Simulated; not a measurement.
**Levels of theory for CrSi2P4 (MoSi2N4-type monolayer)**

All numbers come from a PAW code. Values at 0 K without nuclear motion; spin polarisation is off, and the phase may be a hypothetical one.

The cell is CrSi2P4 as a MoSi2N4-type monolayer; cell and atoms were relaxed with r2SCAN. The sheet's in-plane cell has a = 3.414 Å, b = 3.414 Å (γ = 120.0°), and its outermost atoms lie 9.13 Å apart along the normal. Around Cr lie 6 P at 2.36 Å; around P lie 1 Si at 2.24 Å and 3 Cr at 2.36 Å; around Si lie 4 P at 2.22–2.24 Å; around P lie 3 Si at 2.22 Å.

```xyz
7
Lattice="3.4140 0.0000 0.0000 -1.7070 2.9566 0.0000 0.0000 0.0000 41.9817" Properties=species:S:1:pos:R:3 pbc="T T F"
Cr    0.0000    0.0000   13.0000
P     0.0000    1.9711   14.2990
P     0.0000    1.9711   11.7010
Si    0.0000    1.9711   16.5377
Si    0.0000    1.9711    9.4623
P     1.7070    0.9855   17.5638
P     1.7070    0.9855    8.4362
```
Periodic in the plane only; c spans the vacuum.

Gaps on the r2SCAN cell, each the least over its mesh and the special points:
```csv
level,k mesh,gap (eV),kind,edges,least direct gap (eV),rough cost
r2SCAN,12×12×1,0.29,indirect,K–Γ (0.94) → K,0.46,90 core-seconds
HSE06,6×6×1,0.61,direct,K,0.61,12 core-minutes
PBE0,6×6×1,1.21,direct,K,1.21,12 core-minutes
```
Wave cutoffs: 420 eV, 500 eV (r2SCAN).
Points off the special ones are mesh points or PBE's searched band edges, reused at the other levels. PBE's own run along the path (0.23 eV) came before the search for the edges and missed one, so it isn't listed.
Costs come from shared machines and give only the order. The runs had 4 threads of Arm Neoverse V2 (shared host).

The HSE06 gap is direct at K: 0.61 eV.

The levels disagree on the kind of gap: direct with HSE06, PBE0; indirect with r2SCAN.

The meshes of the hybrids are coarse, so their gaps aren't converged to the digits shown.

For some runs the program warns that the potential is rough where the density is thin, which bears on empty states near the vacuum.
